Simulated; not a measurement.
**Two states of VF₂**

```
CELL_PARAMETERS angstrom
4.91063 0.00000 0.00000
0.00000 4.91063 0.00000
0.00000 0.00000 3.22801
ATOMIC_POSITIONS crystal
V 0.00000 0.00000 0.00000
V 0.50000 0.50000 0.50000
F 0.30400 0.30400 0.00000
F 0.69600 0.69600 0.00000
F 0.80400 0.19600 0.50000
F 0.19600 0.80400 0.50000
```

Single point with PBE, with U_eff = 1.94 eV on V d (all-electron-ortho-atomic projectors). Cutoff 420 eV, PAW datasets, 5×5×7 Γ-centred k mesh, fermi-dirac filling (width 0.0149 eV).

State A: V1 up, V2 up (collinear spin). State B: V1 up, V2 down (collinear spin).

Problem. Compare the two self-consistent states.

Solution. They are level within 1 meV an atom.

```json
{"state": "A", "free energy (meV/atom)": "0.5", "largest moment in a small sphere (μB)": "2.29", "net moment (μB/cell)": "6.00", "gap on mesh (eV)": "1.60", "pressure (GPa)": "0.8", "largest force (eV/Å)": "0.02"}
{"state": "B", "free energy (meV/atom)": "0.0", "largest moment in a small sphere (μB)": "2.28", "net moment (μB/cell)": "0.00", "gap on mesh (eV)": "2.38", "pressure (GPa)": "0.7", "largest force (eV/Å)": "0.03"}
```

Origin: a known structure type with other elements, at an estimated volume, so it need not be a known compound. Caveats: an odd or shifted mesh can miss the band edges, so this level's true gap may be smaller.

Of two timed runs behind this (inputs of 6 atoms), the shorter took 35 s of wall time and the longer 41 s, on one thread (processor not recorded). The program was a development build.
